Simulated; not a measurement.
The calculation used DFT PBE, scalar-relativistic, plane waves, PAW. All cells share a 420 eV cutoff and Γ-centred k meshes spaced about 0.3 Å⁻¹ or finer (0.25 for metals, 2π included). No spin polarisation.

Temperature and zero-point effects are left out.

Two forms of Cd5O2 were relaxed alike.

A.

```cif
data_structure
_symmetry_space_group_name_H-M 'R-3m:H'
_symmetry_Int_Tables_number 166
_cell_length_a 3.3496
_cell_length_b 3.3496
_cell_length_c 38.4139
_cell_angle_alpha 90.000
_cell_angle_beta 90.000
_cell_angle_gamma 120.000
_cell_volume 373.25
loop_
_atom_site_label
_atom_site_type_symbol
_atom_site_symmetry_multiplicity
_atom_site_Wyckoff_symbol
_atom_site_fract_x
_atom_site_fract_y
_atom_site_fract_z
_atom_site_occupancy
Cd1 Cd 6 c 0.66667 0.33333 0.93827 1
Cd2 Cd 6 c 0.33333 0.66667 0.86385 1
Cd3 Cd 3 a 0.00000 0.00000 0.00000 1
O1 O 6 c 0.00000 0.00000 0.90142 1
```

B.

```cif
data_structure
_symmetry_space_group_name_H-M 'I4/mmm'
_symmetry_Int_Tables_number 139
_cell_length_a 3.3264
_cell_length_b 3.3264
_cell_length_c 22.9500
_cell_angle_alpha 90.000
_cell_angle_beta 90.000
_cell_angle_gamma 90.000
_cell_volume 253.95
loop_
_atom_site_label
_atom_site_type_symbol
_atom_site_symmetry_multiplicity
_atom_site_Wyckoff_symbol
_atom_site_fract_x
_atom_site_fract_y
_atom_site_fract_z
_atom_site_occupancy
Cd1 Cd 4 e 0.50000 0.50000 0.30320 1
Cd2 Cd 4 e 0.00000 0.00000 0.41216 1
Cd3 Cd 2 a 0.00000 0.00000 0.00000 1
O1 O 4 e 0.00000 0.00000 0.30284 1
```

Question: Which form is favoured at zero pressure, and by what margin per atom?

Answer: A is lower, by 6 meV/atom. A has space group R-3m (No. 166), 17.8 Å³/atom and no gap on its mesh; B has space group I4/mmm (No. 139), 18.1 Å³/atom and no gap. In A, around Cd on a site of symmetry 3m lie 3 O at 2.40 Å, 3 Cd at 3.06 Å and 9 Cd at 3.35–3.45 Å; Cd on a second site of symmetry 3m has 3 O at 2.41 Å, 3 Cd at 3.04 Å and 9 Cd at 3.35–3.45 Å; O has 6 Cd at 2.40–2.41 Å, 6 O at 3.35 Å and 2 Cd at 3.79 Å; 1 more site not described. In B, Cd on a site of symmetry 4mm has 5 O at 2.35–2.43 Å and 12 Cd at 3.33–3.43 Å; Cd on a second site of symmetry 4mm is surrounded by 1 O at 2.51 Å, 4 Cd at 3.10 Å and 8 Cd at 3.33–3.43 Å; O is surrounded by 6 Cd at 2.35–2.51 Å; 1 more site not described. Both come from trial cells of a structure search, whose lowest cell (P-3m1, 17.8 Å³/atom) lies 34 meV/atom below the lower of the two.

The k mesh leaves some 4 meV/atom of noise in the energy of each metallic cell. Trial moments fell under 0.15 μB along the way in R-3m and I4/mmm; another start might hold them. Cells relaxed within their symmetry can be saddle points. Some structure types and database cells were kept out of the candidates from the start, so a known form may be missing.

Wall time of the runs with 7 atoms in the input, where recorded: PBE single point (4 runs), 24 to 43 s each; PBE cell relaxation (3 runs), 72 s to 7.5 min each. They ran on one thread of Intel Xeon 6975P-C (Granite Rapids). Launch command: `dft run input.yaml --threads 1 --pin off --max-ram 2560MiB --backend cpu --events-out ev --progress --plain --runs-dir out`. This isn't a like-for-like benchmark. The hosts were shared, and the program was a development build.
